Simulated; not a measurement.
**A substitution in AcN**

Level of theory: DFT, PBEsol, scalar-relativistic, spin polarisation where moments were expected; plane waves to 600 eV with PAW datasets, Gaussian smearing of 0.05 eV.

AcN was relaxed to zero pressure in the zincblende structure, built from a prototype.

The structure is cubic, space group F-43m (No. 216). Conventional cell: a = 5.768 Å, b = 5.768 Å, c = 5.768 Å, α = 90.00°, β = 90.00°, γ = 90.00°. Around Ac (site symmetry -43m) lie 4 N at 2.50 Å. N (site symmetry -43m) is surrounded by 4 Ac at 2.50 Å. Neighbours are those within 15 % of a site's shortest distance, so a longer bond may be listed from one end only.

Results for AcN: a (Å) 5.768, V (Å³/atom) 23.99, shortest unlike bond (Å) 2.50, gap (eV) under 0.1, B0 (GPa) 80, E_f (eV/atom) -1.09.

Question: All N was replaced by another element and the cell relaxed again in the same space group, with a (Å) 7.425, V (Å³/atom) 51.16, shortest unlike bond (Å) 3.22, gap (eV) 1.25, B0 (GPa) 32, E_f (eV/atom) -0.62. Which element went in: P, As, Se, Sb?

Answer: Sb, giving AcSb. The others give volumes of 39.07 (P), 42.16 (As), 41.55 (Se) Å³/atom.

The volume changes by +113.2 %, or +28.7 % in mean length, and the shortest unlike bond by 0.72 Å. The bulk modulus goes from 80.1 to 32.5 GPa. The formation energy moves by 0.47 eV/atom, so AcN is the more strongly bound against its own elements. For N, Sb the 3 valence electrons of Ac just fill the anion's shell; these members are gapped or semimetallic.

Whether AcN and AcSb form in this structure isn't claimed. Spin–orbit coupling is left out, which matters for the heaviest elements here. All functionals run on datasets generated with PBE. The gaps are differences of one-electron levels. Semilocal functionals put them too low, often by a third to a half, so a small gap or a slight overlap here can be a sizeable gap in the solid. E_f is the formation energy from the elements run alike, at 0 K, without zero-point energy or any correction for the binding of gas molecules or dispersion between the molecules, chains or layers of the solid elements; it is good to about 0.01 eV/atom as a calculation.

All runs used the PAW datasets of the set soft_2.

Cost: 13 of the runs behind this (PBEsol single point; inputs of 2 atoms) needed 0.89 to 17 s of wall time each (median 2.6 s), on 4 threads of various AMD EPYC, Arm Neoverse and Intel Xeon processors (where recorded). Launch command of the longest: `dft run input.yaml --threads 4 --pin off --max-ram 4096MiB --backend cpu --events-out ev --progress --plain --runs-dir out`. Some hosts were shared, and the program was a development build.
